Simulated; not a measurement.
Level of theory: DFT PBE, scalar-relativistic, plane waves, PAW. Cutoff 420 eV, Γ-centred meshes of about 0.25 Å⁻¹ or finer for metals and 0.3 Å⁻¹ for insulators (2π included), Gaussian smearing. No spin polarisation. Cell and atoms relax within the symmetry of the start, first on a coarse mesh.

One candidate of a structure search for Sc₂AlN₂ was a random cell (P3m1), with a guessed size:

```yaml
crystal:
  lattice:
    - [3.97526, 0.00000, 0.00000]
    - [-1.98763, 3.44268, 0.00000]
    - [0.00000, 0.00000, 6.24377]
  atoms:
    - { symbol: Sc, position: [0.33333, 0.66667, 0.50661] }
    - { symbol: Sc, position: [0.00000, 0.00000, 0.15528] }
    - { symbol: Al, position: [0.33333, 0.66667, 0.17751] }
    - { symbol: N, position: [0.00000, 0.00000, 0.47338] }
    - { symbol: N, position: [0.66667, 0.33333, 0.71975] }
```

Q: Where does the relaxation end?

A: It goes from P3m1 at 17.1 Å³/atom to P3m1 at 12.7 Å³/atom. Conventional cell: a = 3.116 Å, c = 7.579 Å. Around Sc on its first site lie 3 N at 2.19 Å, 3 N at 2.41 Å, 1 Al at 2.62 Å and 9 Sc at 3.09–3.12 Å; Sc on its second site has 3 N at 2.20 Å, 3 Al at 3.04 Å and 9 Sc at 3.09–3.12 Å; Al is surrounded by 3 N at 2.06 Å, 1 Sc at 2.62 Å and 3 Sc at 3.04 Å; N on its first site has 3 Al at 2.06 Å and 3 Sc at 2.41 Å; 1 more site not described.

```yaml
crystal:
  lattice:
    - [3.11562, 0.00000, 0.00000]
    - [-1.55781, 2.69821, 0.00000]
    - [0.00000, 0.00000, 7.57867]
  atoms:
    - { symbol: Sc, position: [0.33333, 0.66667, 0.61872] }
    - { symbol: Sc, position: [0.00000, 0.00000, 0.95042] }
    - { symbol: Al, position: [0.33333, 0.66667, 0.27358] }
    - { symbol: N, position: [0.00000, 0.00000, 0.40666] }
    - { symbol: N, position: [0.66667, 0.33333, 0.78314] }
```

Q: Compare it with the best structure found for Sc₂AlN₂ at this level.

A: It lies 129 meV/atom above the lowest cell, which is no proven ground state. Space group I4/mmm (No. 139), tetragonal, a = 3.204 Å, c = 12.192 Å. Sc has 5 N at 2.18–2.27 Å and 4 Al at 3.00 Å; Al has 2 N at 1.96 Å and 8 Sc at 3.00 Å; N has 1 Al at 1.96 Å and 5 Sc at 2.18–2.27 Å. Counting N atoms around Al and Sc (those within 1.25 times the shortest such distance or 1.15 times the sum of covalent radii; a plus sign parts nearer from farther groups; a slash parts the counts of unlike sites), the guess's end has Sc 3/3+3, Al 3 and the lowest cell has Sc 5, Al 2. The lowest cell has 12.5 Å³/atom and no gap on its mesh; the guess's end has none either.

Trial moments fell under 0.15 μB along the way in P3m1; another start might hold them. The guess's end is held by its symmetry and can be a saddle point. Some types were kept out of the candidates beforehand, so the set may lack a known form.

Time and hardware: 5 of the runs behind this (inputs of 5 atoms; 1 unconverged or failed) lasted 10 s to 1.7 min of wall time each (median 58 s), on one thread of Intel Xeon at 2.7 GHz. Of these: PBE single point (2 runs), 10 to 11 s each; PBE cell relaxation (2 runs), 63 s to 1.7 min each. Launch command: `dft run input.yaml --threads 1 --pin off --max-ram 2560MiB --backend cpu --events-out ev --progress --plain --runs-dir out`. The times give a sense of scale, and aren't a controlled comparison. The hosts were shared, so the times are rough. The program was a development build.
